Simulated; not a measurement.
**CoAs₂ in the CdI2-type structure**

Level of theory: DFT, PBEsol, scalar-relativistic, collinear spin; plane waves to 420 eV with PAW datasets, 12×12×6 k-mesh, Gaussian smearing of 0.05 eV; PAW files: the program's generated set soft_2.

```cif
data_structure
_symmetry_space_group_name_H-M 'P-3m1'
_symmetry_Int_Tables_number 164
_cell_length_a 3.2408
_cell_length_b 3.2408
_cell_length_c 5.0071
_cell_angle_alpha 90.000
_cell_angle_beta 90.000
_cell_angle_gamma 120.000
_cell_volume 45.54
loop_
_atom_site_label
_atom_site_type_symbol
_atom_site_symmetry_multiplicity
_atom_site_Wyckoff_symbol
_atom_site_fract_x
_atom_site_fract_y
_atom_site_fract_z
_atom_site_occupancy
Co1 Co 1 a 0.00000 0.00000 0.00000 1
As1 As 2 d 0.33333 0.66667 0.28286 1
```

This is a trial structure; measured cells of the compound in the Crystallography Open Database are in space group P21/c.

Magnetic state: non-magnetic, site spin moments none.

The cell above was scaled in volume, and shape and atoms were relaxed at each volume within its symmetry. Energies are counted from the cell above.

The cell is relaxed to zero pressure at this level.

| V (Å³/atom) | ΔE (meV/atom) | P (GPa) |
| --- | --- | --- |
| 14.57 | 8.6 | 4.9 |
| 14.88 | 2.0 | 2.2 |
| 15.18 | 0.0 | 0.0 |
| 15.48 | 1.9 | -2.0 |
| 15.79 | 7.2 | -3.7 |

(1) What do the points give for the equilibrium volume, the bulk modulus and its pressure derivative (third-order Birch–Murnaghan)?

Answer:

(1) V0 = 15.17 Å³/atom, B0 = 104 GPa, B0′ isn't fixed: the energies give 7.2, and a fit of the pressures differs by over 0.35.

B0·V0 = 104.3 GPa × 15.17 Å³ = 9.88 eV/atom sets the scale: near the minimum ΔE ≈ ½ B0 V0 x², with x = V/V0 − 1, and a pressure of 1.0 GPa squeezes the volume by about 1 %. At the ends of the curve: x = −4.0 % predicts 7.7 meV/atom and the run gives 8.6; x = +4.0 % predicts 8.1 meV/atom and the run gives 7.2. The lopsidedness is anharmonic: atoms resist being pushed together more than being pulled apart.

The starting moments died out; a magnetic state reached from other starts isn't excluded. The run is a metal.

Cost: 5 of the runs behind this (inputs of 3 atoms) took 26 to 39 s of wall time each (median 36 s), on 4 threads (processor not recorded). Launch command: `dft run input.yaml --threads 4 --pin off --max-ram 4096MiB --backend cpu --events-out ev --progress --plain --runs-dir out`. The program was a development build.
